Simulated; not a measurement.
This run works on a generated trial structure, not on a known crystal.

Input and command of a plane-wave DFT calculation:

```yaml
crystal:
  lattice:
    - [2.19949748, 1.26988046, 2.40216601]
    - [-2.19949748, 1.26988046, 2.40216601]
    - [0.0, -2.53976093, 2.40216601]
  atoms:
    - { symbol: Ti, position: [0.92364601, 0.92364601, 0.92364601], spin: 1.0 }
    - { symbol: Ti, position: [0.55966654, 0.55966654, 0.55966654], spin: 1.0 }
    - { symbol: O, position: [0.24180323, 0.24180323, 0.24180323] }
basis:
  ecutwfc: 420
kpoints:
  mp_grid: { grid: [6, 6, 6] }
hamiltonian:
  xc: pbe
scf:
  occupations: { method: gaussian, width: 0.1 }
  lower_state_search: "off"
output:
  forces: true
  stress: true
  eigenvalues: true
  populations: true
magnetization:
  spin_polarized: true
relax:
  adjacent_minimum: "off"
  f_tol: 0.04
  max_steps: 70
  cell: { stress_tol: 0.4 }
```

```bash
dft run input.yaml --threads 1 --pin off --max-ram 2560MiB --backend cpu --events-out ev --progress --plain --runs-dir out
```

Processor: AMD EPYC 7R43 64-Core Processor (Zen 3), 1 thread, on a host shared with other jobs.

Question: How long does it run, and how much memory does it take?

Answer: About 62 s, peak memory 0.4 GiB. It solves 20 bands at 32 k points (after reduction by symmetry) with about 765 plane waves (on the last cell), in 82 SCF iterations over 8 ionic steps.
